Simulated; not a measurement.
The calculation used an electronic-structure code, DFT PBE, scalar-relativistic, plane waves, PAW. Several structures of Cd2P were relaxed, and the powder pattern of one of them was computed from 10° to 70° in 2θ (λ = 1.5406 Å; lines under 1 % are left out).

Cu Kα1 powder pattern (kinematic, no thermal factors).
2θ (°) (relative intensity): 23.46 (4), 27.16 (76), 38.78 (100), 45.82 (2), 47.98 (21), 56.01 (16), 63.33 (26)

**Question.** Which structure gives it?
A. Space group Fm-3m (No. 225), cubic, a = 6.562 Å. Cd is surrounded by 4 P at 2.84 Å and 6 Cd at 3.28 Å; P is surrounded by 8 Cd at 2.84 Å.
B. Space group I4/mcm (No. 140), tetragonal, a = 7.001 Å, c = 5.193 Å. Cd is surrounded by 4 P at 2.96 Å, 1 Cd at 2.97 Å, 6 Cd at 3.26–3.34 Å and 4 Cd at 3.77 Å; P has 2 P at 2.60 Å and 8 Cd at 2.96 Å.
C. Space group P4/nmm (No. 129), tetragonal, a = 4.409 Å, c = 6.905 Å. Cd on a site of symmetry -4m2 has 4 P at 2.78 Å, 4 Cd at 3.12 Å and 4 Cd at 3.34 Å; Cd on a site of symmetry 4mm is surrounded by 1 P at 2.70 Å, 4 P at 3.22 Å and 4 Cd at 3.34 Å; P has 5 Cd at 2.70–2.78 Å and 4 Cd at 3.22 Å.
D. Space group R-3m (No. 166), trigonal, a = 4.310 Å, c = 12.866 Å. Cd has 3 P at 2.78 Å, 1 P at 3.05 Å, 3 Cd at 3.08 Å and 3 Cd at 3.51 Å; around P lie 6 Cd at 2.78 Å and 2 Cd at 3.05 Å.

**Answer.** A. Its strongest line, at 2θ = 38.78°, has d = λ/(2 sin θ) = 2.320 Å and is the (2 2 0) reflection of the conventional Fm-3m cell with a = 6.562 Å. The others have their strongest lines at 33.4° (B); 31.5° (C); 27.6° (D).

The cells needn't be stable.
